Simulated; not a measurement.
Free-standing sheet of TiTe2 (a trial structure of the 1T type), relaxed with PBE+D3(BJ):

```yaml
crystal:
  lattice:
    - [3.67982, 0.00000, 0.00000]
    - [-1.83991, 3.18682, 0.00000]
    - [0.00000, 0.00000, 32.00000]
  periodic: [true, true, false]
  atoms:
    - { symbol: Ti, position: [0.00000, 0.00000, 0.50000] }
    - { symbol: Te, position: [0.33333, 0.66667, 0.55506] }
    - { symbol: Te, position: [0.66667, 0.33333, 0.44494] }
```

Level of theory: DFT PBE+D3(BJ), scalar-relativistic, plane waves, PAW. Cutoff 420 eV; k points 15×15×1 on the computed 3-atom cell (Γ-centred); Gaussian smearing, width 0.10 eV; no spin polarisation. No periodic images along c.

* Band gap on the sampled k points: none (metal)
* Work function: 4.72 eV

(1) What does r2SCAN give at the same atoms (15×15×1 mesh, 500 eV)?

Spin-orbit coupling is left out, which matters for the bands of heavy elements.

Results:

(1) Band gap on the sampled k points none (metal or semimetal); work function 4.82 eV.

Wall-clock times with 3 atoms in the input: r2SCAN single point, 42 s; PBE+D3(BJ) single point, 67 s. They ran on one thread (processor not recorded). The times give a sense of scale, and aren't a controlled comparison. The program was a development build.
